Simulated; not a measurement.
The calculation used DFT PBE, scalar-relativistic, plane waves, PAW. All cells share a 420 eV cutoff and Γ-centred k meshes spaced at most about 0.3 Å⁻¹ (about 0.25 or finer for metals, 2π included). No spin polarisation.

These are static total energies at zero pressure.

Two forms of Lu₂Si₃P were relaxed alike.

A.

```xyz
6
Lattice="5.2213 0.0000 0.0000 -2.6107 4.5218 0.0000 0.0000 0.0000 4.9921" Properties=species:S:1:pos:R:3 pbc="T T T"
Lu    2.6107    1.5073    0.0000
Lu    0.0000    3.0145    0.0000
Si   -1.3053    2.2609    2.4960
Si    1.3053    2.2609    2.4960
Si    2.6107    0.0000    2.4960
P     0.0000    0.0000    0.0000
```

B.

```xyz
6
Lattice="3.4620 0.0000 0.0000 -1.7310 2.9982 0.0000 0.0000 0.0000 11.3102" Properties=species:S:1:pos:R:3 pbc="T T T"
Lu    0.0000    1.9988    7.6279
Lu    1.7310    0.9994    3.6823
Si    0.0000    0.0000    5.6551
Si    0.0000    1.9988    1.4691
Si    1.7310    0.9994    9.8410
P     0.0000    0.0000    0.0000
```

Problem. Which is lower in energy, and by how much?

Solution. B is lower, by 18 meV/atom. A has space group P6/mmm (No. 191), 19.6 Å³/atom and no gap on its mesh; B has space group P-3m1 (No. 164), 19.6 Å³/atom and no gap. Counting Lu or Si atoms around P (for each partner element, those within 1.25 times its shortest distance or 1.15 times the sum of covalent radii, where it is the nearest in units of that sum or under 1.3), A and B both have P 6. Both come from invented guesses. The lowest form computed isn't among them: it has space group P-6m2 (No. 187), 18.2 Å³/atom and lies 0.30 eV/atom below the best shown.

The k mesh leaves some 4 meV/atom of noise in the energy of each metallic cell. Cells relaxed within their symmetry can be saddle points. Some candidate types were left out of the draw beforehand, so a known form may be missing.
